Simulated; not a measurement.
Write the native input for the program that does the following.

```
Task                                : band structure
Functional                          : LDA
Potentials or basis                 : built-in PAW
Cutoff                              : 420 eV (not typed: the program's choice for these potentials)
k mesh                              : 5 × 5 × 4
Occupations                         : fermi-dirac, width 0.05 eV
Spin                                : no spin polarisation
Path                                : [["G", "X", "M", "G", "Z", "R", "A", "Z"], ["X", "R"], ["M", "A"]]
Points for each segment of the path : 14
```

Crystal: CuO.

```xyz
4
Lattice="3.1755 0.0000 0.0000 0.0000 3.1755 0.0000 0.0000 0.0000 4.6495" Properties=species:S:1:pos:R:3 pbc="T T T"
Cu    0.0000    0.0000    0.0000
Cu    1.5877    1.5877    0.0000
O     1.5877    0.0000    1.2414
O     0.0000    1.5877    3.4081
```

The cell was built by a generator and needn't be a form met in nature.

The input as run:

input.yaml

```yaml
crystal:
  lattice:
    - [3.1754955, 0.0, 0.0]
    - [0.0, 3.1754955, 0.0]
    - [0.0, 0.0, 4.64953187]
  atoms:
    - { symbol: Cu, position: [0.0, 0.0, 0.0] }
    - { symbol: Cu, position: [0.5, 0.5, 0.0] }
    - { symbol: O, position: [0.5, 0.0, 0.267] }
    - { symbol: O, position: [0.0, 0.5, 0.733] }
hamiltonian:
  xc: lda
  pseudopotentials: { kind: paw }
kpoints:
  mp_grid: { grid: [5, 5, 4] }
  band_path:
    path:
      - [[0.0, 0.0, 0.0], [0.0, 0.5, 0.0], [0.5, 0.5, 0.0], [0.0, 0.0, 0.0], [0.0, 0.0, 0.5], [0.0, 0.5, 0.5], [0.5, 0.5, 0.5], [0.0, 0.0, 0.5]]
      - [[0.0, 0.5, 0.0], [0.0, 0.5, 0.5]]
      - [[0.5, 0.5, 0.0], [0.5, 0.5, 0.5]]
    npoints: 14
scf:
  occupations: { method: fermi_dirac, width: 0.05 }
  n_extra_bands: 10
output:
  forces: true
  stress: true
  eigenvalues: true
  fatbands: true
```

Potentials or basis: built-in PAW.

Launch:

```console
$ dft run input.yaml --threads 2 --pin off --max-ram 5632MiB --backend cpu --events-out ev --progress --plain --runs-dir out
```

Results of the run:

- Pressure: 3.9 GPa
- Largest force: 1.690 eV/Å
- Band gap on the k mesh: none (metal or under the smearing width)

Caveat: the k mesh is coarse (spacing up to 0.40 Å⁻¹), so the values aren't converged; the pressure holds a Pulay correction of +0.9 GPa for the finite cutoff; the run has no spin polarisation; semilocal functionals often make such compounds metallic where correlation or magnetic order opens a gap, which also shifts bond lengths; the PAW data sets come from PBE, with cores solved anew for the run's functional, which leaves a small shift of forces and pressure; forces of over 1 eV/Å show positions far from the minimum, so gaps and moduli don't describe the material at rest.

It took 3.9 s on 2 threads of Arm Neoverse V2 (shared host), peak memory 0.31 GiB.
